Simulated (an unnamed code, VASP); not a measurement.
## WS2 in VASP and in the unnamed code

```
W S
1.0
     3.16829    0.00000    0.00000
    -1.58414    2.74382    0.00000
     0.00000    0.00000   32.00000
W S
1 2
Direct
  0.00000 0.00000 0.50000
  0.33333 0.66667 0.54978
  0.66667 0.33333 0.45022
```

The cell was built by a generator and needn't be a form met in nature.

Alike in both runs: functional PBE; dispersion D3(BJ); k mesh 15 × 15 × 1; occupations gaussian, width 0.1 eV; no spin polarisation.

The unnamed code relaxed the structure, and its values are those at the end. VASP's run is a single point on that final structure, the one shown.

|  | VASP | unnamed code |
| --- | --- | --- |
| version | VASP 6.6.1 | unnamed code |
| potentials or method | VASP PAW PBE potentials, release 64 (W_sv, S) | scalar-relativistic, plane waves, PAW |
| plane-wave cutoff (eV) | 520 | 420 |
| valence electrons in the cell | 26 | 26 |

The unnamed code gave:

| Property | Result |
| --- | --- |
| gap on the k mesh at the Fermi level (eV) | none |
| work function, face that differs most (eV) | 4.85 |

Question: Estimate VASP's values.

Answer: gap on the k mesh at the Fermi level (eV): none; work function, face that differs most (eV): 4.81.

A gap of «none» marks a metal or a gap that the smearing closes.

Spin-orbit coupling is left out, which matters for the levels of W.
